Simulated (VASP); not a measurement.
# PbS2: single point with PBE

PbS2:

```
CELL_PARAMETERS angstrom
1.90988 1.10267 5.81128
-1.90988 1.10267 5.81128
0.00000 -2.20534 5.81128
ATOMIC_POSITIONS crystal
Pb 0.00000 0.00000 0.00000
S 0.24612 0.24612 0.24612
S 0.75388 0.75388 0.75388
```

The cell was built by a generator and needn't be a form met in nature.

The cell isn't the ideal one: uniaxial_z strain -1.5%.

```
Program                : VASP 6.6.1
Task                   : single point
Functional             : PBE
Potentials or basis    : VASP PAW PBE potentials, release 64 (Pb_d, S)
Cutoff                 : 520 eV
k mesh                 : 8 × 8 × 8
Occupations            : fermi-dirac, width 0.02 eV
Spin                   : no spin polarisation
Dipole correction      : no
Further INCAR settings : ALGO = Normal; EDIFF = 1e-06; NBANDS = 20
```

```
Pressure               : 3.1 GPa
Largest force          : 0.188 eV/Å
Band gap on the k mesh : 0.08 eV, indirect (least direct gap 0.32 eV)
```

Forces in eV/Å, atoms in the order of the input:
```
Pb   0.000  0.000  0.000
S    0.000  0.000 -0.188
S    0.000  0.000  0.188
```

Stress tensor (GPa, compression positive):
```
3.09 0.00 0.00
0.00 3.09 0.00
0.00 0.00 3.00
```

Levels at points of the mesh, in eV from the valence-band top:
```
           k point  band 10  band 11  band 12  band 13  band 14  band 15  band 16  band 17
(0.00, 0.00, 0.00)    -0.86    -0.54    -0.54    -0.14     0.28     3.19     4.94     4.94
(0.50, 0.00, 0.00)    -2.56    -2.31    -1.45    -0.82     0.94     4.35     6.44     6.52
(0.50, 0.50, 0.00)    -2.57    -1.89    -0.31    -0.24     0.08     3.88     5.65     5.92
(0.50, 0.50, 0.50)    -1.09    -1.09    -0.31    -0.31     1.87     3.42     5.16     5.16
```

It took 100 s on 1 thread of Intel(R) Xeon(R) Platinum 8488C (Sapphire Rapids), with other jobs on the host, peak memory 0.36 GiB.

Caveat: spin-orbit coupling is left out, which as a rule narrows the gap of such compounds by several tenths of an eV. A k mesh can miss the band edges.
